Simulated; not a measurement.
Theory: DFT PBE, scalar-relativistic, plane waves, PAW. Settings: cutoff 420 eV, Γ-centred meshes spaced at most about 0.3 Å⁻¹, and about 0.25 Å⁻¹ or finer for metals (2π included), Gaussian smearing. No spin polarisation.

Temperature and zero-point effects are left out.

Two forms of Sc3BP4 were relaxed alike.

1.

```yaml
crystal:
  lattice:
    - [6.33074, 0.00000, 0.00000]
    - [0.00000, 6.33074, 0.00000]
    - [0.00000, 0.00000, 6.74131]
  atoms:
    - { symbol: Sc, position: [0.50000, 0.00000, 0.09107] }
    - { symbol: Sc, position: [0.00000, 0.50000, 0.90893] }
    - { symbol: Sc, position: [0.50000, 0.50000, 0.50000] }
    - { symbol: Sc, position: [0.50000, 0.00000, 0.59107] }
    - { symbol: Sc, position: [0.00000, 0.50000, 0.40893] }
    - { symbol: Sc, position: [0.00000, 0.00000, 0.00000] }
    - { symbol: B, position: [0.50000, 0.50000, 0.00000] }
    - { symbol: B, position: [0.00000, 0.00000, 0.50000] }
    - { symbol: P, position: [0.34198, 0.71389, 0.83083] }
    - { symbol: P, position: [0.28611, 0.34198, 0.16917] }
    - { symbol: P, position: [0.65802, 0.28611, 0.83083] }
    - { symbol: P, position: [0.71389, 0.65802, 0.16917] }
    - { symbol: P, position: [0.21389, 0.84198, 0.33083] }
    - { symbol: P, position: [0.15802, 0.21389, 0.66917] }
    - { symbol: P, position: [0.78611, 0.15802, 0.33083] }
    - { symbol: P, position: [0.84198, 0.78611, 0.66917] }
```

2.

```yaml
crystal:
  lattice:
    - [0.00000, 5.44857, 3.80230]
    - [3.68726, 0.00000, 3.80230]
    - [3.68726, 5.44857, 0.00000]
  atoms:
    - { symbol: Sc, position: [0.45661, 0.45661, 0.04339] }
    - { symbol: Sc, position: [0.95661, 0.95661, 0.54339] }
    - { symbol: Sc, position: [0.21438, 0.21438, 0.78561] }
    - { symbol: B, position: [0.86875, 0.86875, 0.13125] }
    - { symbol: P, position: [0.45342, 0.96363, 0.03637] }
    - { symbol: P, position: [0.96363, 0.45342, 0.54658] }
    - { symbol: P, position: [0.71133, 0.17771, 0.28867] }
    - { symbol: P, position: [0.17771, 0.71133, 0.82229] }
```

Task: Which would you expect to be lower, and how large is the difference?

Result: Cell 1 is lower, by 15 meV/atom. Cell 1 has space group P-42_1c (No. 114), 16.9 Å³/atom and no gap on its mesh; cell 2 has Sc and B ordered on rock salt sites, space group Fmm2 (No. 42), 19.1 Å³/atom and no gap. The shortest distance is 2.03 Å (B–P) in cell 1 and 1.81 Å (B–P) in cell 2. The denser one is the lower, and pressure would at first widen the difference. In cell 1, Sc on a site of symmetry 2 is surrounded by 6 P at 2.61–2.71 Å, 2 B at 3.22 Å and 4 Sc at 3.22–3.37 Å; B has 4 P at 2.03 Å and 6 Sc at 3.22–3.37 Å; P is surrounded by 1 B at 2.03 Å, 4 Sc at 2.61–2.79 Å and 1 Sc at 3.04 Å; 1 more site not described. In cell 2, Sc on a site of symmetry 2 has 6 P at 2.64–2.73 Å; B is surrounded by 2 P at 1.81 Å, 1 Sc at 2.63 Å and 2 P at 3.04 Å; around P on its first site lie 5 Sc at 2.64–2.67 Å and 1 B at 3.04 Å; 2 more sites not described. Both come from invented guesses. The lowest form computed isn't among them: it has Sc and B ordered on rock salt sites, space group R3m (No. 160), 18.7 Å³/atom and lies 129 meV/atom below the best shown.

For metals, differences of a few meV/atom aren't resolved. Cells relaxed within their symmetry can be saddle points. Some structure types and database cells were kept out of the candidates from the start, so a known form may be missing.
